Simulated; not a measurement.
# 4 guesses for Na₂Pd₂O₃ and where they end

The calculation used DFT PBE, scalar-relativistic, plane waves, PAW. All cells share a 420 eV cutoff and Γ-centred k meshes spaced about 0.3 Å⁻¹ or finer (0.25 for metals, 2π included). Collinear spin in cells that started with moments and kept them past the coarse steps, no spin elsewhere.

Each guess was relaxed in cell and atoms at zero pressure, within the symmetry of its start. These are static total energies at zero pressure. Coordination counts O atoms around Na and Pd (those within 1.25 times the shortest such distance or 1.15 times the sum of covalent radii; a plus sign parts nearer from farther groups; a slash parts the counts of unlike sites).

```
guess    made from  start group  V start (Å³/atom)  end group  V end (Å³/atom)  coordination at the end  gap on mesh (eV)  largest moment (μB)  E over the lowest end (meV/atom)
    1  random cell         Amm2               14.2     P4/mmm             12.5         Na 4/2+4, Pd 2+2                 0                    -                                41
    2  random cell         I4mm               14.0     I4/mmm             12.5             Na 5, Pd 2+2                 0                  0.3                                 0
    3  random cell         C2/m               16.6       Fmmm             15.5             Na 4, Pd 1+2                 0                    -                               106
    4  random cell         I4mm               17.0          ?                ?                        ?                 ?                    ?                                 ?
```

Guess 4 as it starts:

```cif
data_structure
_symmetry_space_group_name_H-M 'I4mm'
_symmetry_Int_Tables_number 107
_cell_length_a 5.5421
_cell_length_b 5.5421
_cell_length_c 7.7449
_cell_angle_alpha 90.000
_cell_angle_beta 90.000
_cell_angle_gamma 90.000
_cell_volume 237.88
loop_
_atom_site_label
_atom_site_type_symbol
_atom_site_symmetry_multiplicity
_atom_site_Wyckoff_symbol
_atom_site_fract_x
_atom_site_fract_y
_atom_site_fract_z
_atom_site_occupancy
Na1 Na 4 b 0.50000 0.00000 0.14962 1
Pd1 Pd 2 a 0.00000 0.00000 0.12342 1
Pd2 Pd 2 a 0.00000 0.00000 0.59025 1
O1 O 4 b 0.00000 0.50000 0.41312 1
O2 O 2 a 0.00000 0.00000 0.76702 1
```

Q: Fill in the missing row: what does this guess relax into, and where does it rank?

A: It ends in space group I4/mmm (No. 139), with a = 4.447 Å, c = 9.513 Å, 13.4 Å³/atom and no gap, without spin. It lies 108 meV/atom over the lowest end, within the noise of guess 3 and so the highest of the set. Counting O atoms around Na and Pd, this end has Na 4, Pd 5 and the lowest (guess 2) has Na 5, Pd 2+2.

```xyz
7
Lattice="-2.2233 2.2233 4.7564 2.2233 -2.2233 4.7564 2.2233 2.2233 -4.7564" Properties=species:S:1:pos:R:3 pbc="T T T"
Na    2.2233    0.0000    0.0000
Na    0.0000    2.2233    0.0000
Pd    0.0000    0.0000    6.9576
Pd    0.0000    0.0000    2.5553
O     0.0000    2.2233    2.3782
O     2.2233    0.0000    2.3782
O     0.0000    0.0000    4.7564
```

The zero of energy is the elements' standard structures at the same level (O₂ as a molecule); no fitted shifts are applied.

Q: Is the lowest end bound against the elements?

A: Yes: its formation energy is −0.68 eV/atom. A negative formation energy is needed for stability but isn't enough: competing phases decide.

The k mesh leaves some 4 meV/atom of noise in the energy of each metallic cell. A magnetic state wasn't ruled out in cells without spin, among them Fmmm. Another magnetic order may lie lower. Cells relaxed within their symmetry can be saddle points. A lower structure may well exist outside this small set. Some structure types and database cells were kept out of the candidates from the start, so a known form may be missing.

Cost: 8 of the runs behind this (PBE cell relaxation; inputs of 7 atoms) took 51 s to 4.8 min of wall time each (median 1.7 min), on one thread of Arm Neoverse V1. Launch command: `dft run input.yaml --threads 1 --pin off --max-ram 2560MiB --backend cpu --events-out ev --progress --plain --runs-dir out`. The hosts were shared with other jobs. The program was a development build.
